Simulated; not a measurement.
input.yaml

```yaml
crystal:
  lattice:
    - [2.7055271242, 0.0, 0.0]
    - [-1.3527635621, 2.3430552202, 0.0]
    - [0.0, 0.0, 8.946259472]
  atoms:
    - { symbol: Pd, position: [1.0, 0.0, 1.0], spin: 0.5 }
    - { symbol: Pd, position: [1.0, 1.0, 0.5], spin: 0.5 }
    - { symbol: Pd, position: [0.3333333333, 0.6666666667, 0.25], spin: -0.5 }
    - { symbol: Pd, position: [0.6666666667, 0.3333333333, 0.75], spin: -0.5 }
hamiltonian:
  xc: lda
  pseudopotentials:
    kind: paw
    paw:
      Pd: "pseudopotentials/Pd.paw"
basis:
  ecutwfc: 420
  fft_grid_basis: typed
kpoints:
  mp_grid: { grid: [18, 18, 5], shift: [0, 0, 0] }
magnetization:
  spin_polarized: true
scf:
  occupations: { method: fermi_dirac, width: 0.05 }
output:
  write_density: true
  write_potential: true
  elf: true
  volumetric_format: npy
```

Terminal output

```
Warning: the record states the generating functional pbe (its physics header spells it `PBE`), which answers neither for hamiltonian.xc's functional nor for the lda family's — results may be inconsistent (PPs are generated against a specific XC)
Engine: dft, aarch64-unknown-linux-gnu
Pseudopotentials: kind: paw
Pseudopotential: Pd, paw, valence charge 18, recommended cutoff 420 eV (normal) 
Functional definition: SPW92
  exchange = slater_x
  correlation = pw_c
Crystal: 4 atoms, lattice volume = 56.712 Å³
Basis set: ecut = 420 eV, 1115 PW (Γ)
Bands: 45, of which v1, the nominal top of the filled ones, is band 36 counted from 1 (35 counted from 0)
Symmetry: 24 space group operations
Space group: P63/mmc (ITA 194), of the structure as read, at distance tolerance 3.8e-5 Å
Magnetic group: BNS 194.263 (UNI 1493), of the structure as read, at distance tolerance 3.8e-5 Å
k-points: 111 of 1620
Non-local potential: Pd, projectors of the file, l = 0: 2, l = 1: 2, l = 2: 2, l = 3: 1
PAW form: soft (Blöchl's): semilocal exchange-correlation on the pseudo side does not see the compensation charge
PAW frozen core: Pd, regenerated for the run's functional, and the local potential with it (the file was generated under x = pbe(κ = 0.804, μ = 0.2195149727645171), c = pbe(β = 0.06672455060314922))
PAW one-centre angular grid: Pd, 590 points (default); XC on 64 Gauss nodes
Initial density: superposition of atomic densities (chi_scale 0.1, normalization cell)
Starting moments: Σ|m| = 2 μB on 4 of 4 sites
Starting magnetic order: compensated ferrimagnet; no operation exchanges its spin sublattices
Initial wavefunctions: pseudopotential atomic-orbital guess
Functional: x = slater, c = lda
SCF iter   1: F=—  HF=-27383.052830 eV  |F-HF|=—  |Δ(HF+E_count)|=         —  Δρ=9.10e-2 (↑8.99e-2 ↓9.10e-2)  dr2=1.66e1  dr2_m=3.20e-1  M=0.022 μB ∫|m|=0.667 μB  β_m=0.30  ethr=3.10e-3  ⟨swp⟩=6.3  Hψ=36856  notcnv=0  defer=18
spin=Collinear: Kerker preconditioning applied to the charge; magnetization (m = ρ↑ − ρ↓) channel mixes plain (no charge-response kernel on spin).
SCF iter   2: F=—  HF=-27379.914661 eV  |F-HF|=—  |Δ(HF+E_count)|=    3.14e0  Δρ=5.46e-2 (↑5.42e-2 ↓5.46e-2)  dr2=5.65e0  dr2_m=1.91e-1  M=0.026 μB ∫|m|=0.563 μB  β_m=0.30  ethr=3.10e-3  ⟨swp⟩=2.0  Hψ=17391  notcnv=0  defer=512
SCF iter   3: F=—  HF=-27378.304679 eV  |F-HF|=—  |Δ(HF+E_count)|=    1.61e0  Δρ=2.22e-2 (↑2.16e-2 ↓2.22e-2)  dr2=2.17e-1  dr2_m=1.16e-1  M=0.018 μB ∫|m|=0.472 μB  β_m=0.30  ethr=3.10e-3  ⟨swp⟩=2.6  Hψ=17285  notcnv=0  defer=518
SCF iter   4: F=—  HF=-27378.282547 eV  |F-HF|=—  |Δ(HF+E_count)|=   2.21e-2  Δρ=1.38e-2 (↑1.38e-2 ↓1.12e-2)  dr2=2.63e-2  dr2_m=7.53e-2  M=0.027 μB ∫|m|=0.390 μB  β_m=0.30  ethr=3.01e-4  ⟨swp⟩=2.0  Hψ=20305  notcnv=0  defer=564
SCF iter   5: F=—  HF=-27378.290548 eV  |F-HF|=—  |Δ(HF+E_count)|=   8.00e-3  Δρ=1.01e-2 (↑9.50e-3 ↓1.01e-2)  dr2=2.74e-3  dr2_m=4.85e-2  M=0.022 μB ∫|m|=0.326 μB  β_m=0.30  ethr=3.65e-5  ⟨swp⟩=1.9  Hψ=12010  notcnv=0  defer=564
...
SCF converged after 17 iterations
Magnetization: 0.0000 μB (36.0000 up, 36.0000 down)
Absolute magnetization: 0.0000 μB (∫|ρ↑−ρ↓|, with the PAW one-centre terms)
Spin contamination: 0.0000 ħ² per cell (⟨S²⟩ above its minimum at these occupations)
Per-site moments (μB) at R_I (Å): [(1.7476318109643326e-6, 1.116029938736059), (1.7476318109749574e-6, 1.116029938736059), (9.337982272332863e-7, 1.116029938736059), (9.337982272237183e-7, 1.116029938736059)]
Free energy (F): -27378.306702 eV
Harris-Foulkes:  -27378.306702 eV  (|F-HF|=1.46e-11)
Internal energy: -27378.234679 eV  (E = F + TS)
E sigma→0 (E₀):  -27378.270690 eV
Entropy (-TS):   -0.072023 eV (-18.006 meV/atom)
Fermi energy:    20.561070 eV
--- Per-component energies (eV) ---
  E_band       = -501.337120
  E_kinetic    = 2057.395355
  E_local      = -6787.689244  (includes V_loc(G=0)·N_el)
  E_nonlocal   = 891.223834
  E_hartree    = 2756.341886
  E_xc         = -672.652004
  E_vxc        = -847.854506  (∫ρ·V_xc dr)
  E_paw        = -14490.899557  (= ΣΔE_a)
  E_vpaw       = -1327.097522  (= ΣTr[D̂ρ^β])
  E_aug_tail   = 0.000842  (compensation charges beyond the density's cutoff)
  E_ewald      = -11134.678726
  E_core_change = 2.722935  (= ΣΔE_core)
  E_smearing   = -0.072023  (= −TS)
  E_closure    = 0.000000  (closes the sum)
  Σ components = -27378.306702   (vs F -27378.306702, Δ=0.00e0)
--- Band table (eV; the first three rows and the last of 222) ---
  k-point 0 ↑: bands = ["-63.5681", "-63.5474", "-63.5208", "-63.5000", "-29.5339", "-29.3263", "-29.2798", "-29.1591", "-29.1591", "-29.1341", "-29.1341", "-29.1188", "-29.1188", "-29.0937", "-29.0937", "-29.0671", "12.9618", "14.6650", "14.6743", "14.8550", "17.3922", "17.4061", "17.4385", "17.4607", "17.4607", "17.4954", "17.4954", "17.7852", "17.7852", "17.8670", "17.8670", "18.9383", "18.9383", "19.4292", "19.4292", "19.8065", "19.8065", "20.4268", "20.4268", "21.2735", "27.8684", "34.8630", "35.1122", "37.3440", "37.6380"]
  k-point 1 ↑: bands = ["-63.5667", "-63.5505", "-63.5177", "-63.5014", "-29.5229", "-29.3783", "-29.2274", "-29.1576", "-29.1576", "-29.1389", "-29.1389", "-29.1140", "-29.1140", "-29.0952", "-29.0952", "-29.0787", "13.0547", "14.2353", "14.8730", "14.9049", "17.2023", "17.3756", "17.4819", "17.4819", "17.5194", "17.5194", "17.7529", "17.7529", "17.8295", "17.8295", "17.9881", "18.9861", "18.9861", "19.3680", "19.3680", "19.8914", "19.8914", "20.3790", "20.3790", "20.8641", "28.4055", "33.2378", "36.3253", "37.4397", "37.8450"]
  k-point 2 ↑: bands = ["-63.5627", "-63.5568", "-63.5114", "-63.5054", "-29.4907", "-29.4407", "-29.1637", "-29.1532", "-29.1532", "-29.1466", "-29.1466", "-29.1121", "-29.1062", "-29.1062", "-29.0996", "-29.0996", "13.3250", "13.7420", "14.9170", "14.9524", "17.2113", "17.2969", "17.5366", "17.5366", "17.5666", "17.5666", "17.6986", "17.6986", "17.7440", "17.7440", "18.8846", "19.1034", "19.1034", "19.2430", "19.2430", "19.9295", "20.0672", "20.0672", "20.2477", "20.2477", "29.7243", "31.4168", "37.0819", "37.6207", "37.7573"]
  k-point 110 ↓: bands = ["-63.4950", "-63.4950", "-63.4683", "-63.4683", "-29.4626", "-29.4626", "-29.4502", "-29.4302", "-29.3945", "-29.3945", "-29.3694", "-29.3694", "-29.2154", "-29.2154", "-29.1935", "-29.1731", "15.8113", "15.8113", "16.2182", "16.3096", "16.5136", "16.5136", "16.7493", "16.7493", "17.4486", "17.4546", "17.4546", "17.4829", "18.6015", "18.6015", "19.1931", "19.1931", "20.1396", "20.2425", "20.3604", "20.3604", "26.9334", "26.9334", "27.0032", "27.2468", "27.7870", "27.7870", "30.8273", "30.8273", "31.1691"]
```

Launched by

```sh
dft run input.yaml --threads 2 --pin off --max-ram 5120MiB --backend cpu --events-out ev --progress --plain --runs-dir out
```

On 2 threads of Arm Neoverse V1 (shared host) this took about 28 s of wall time and 55 s of CPU time.
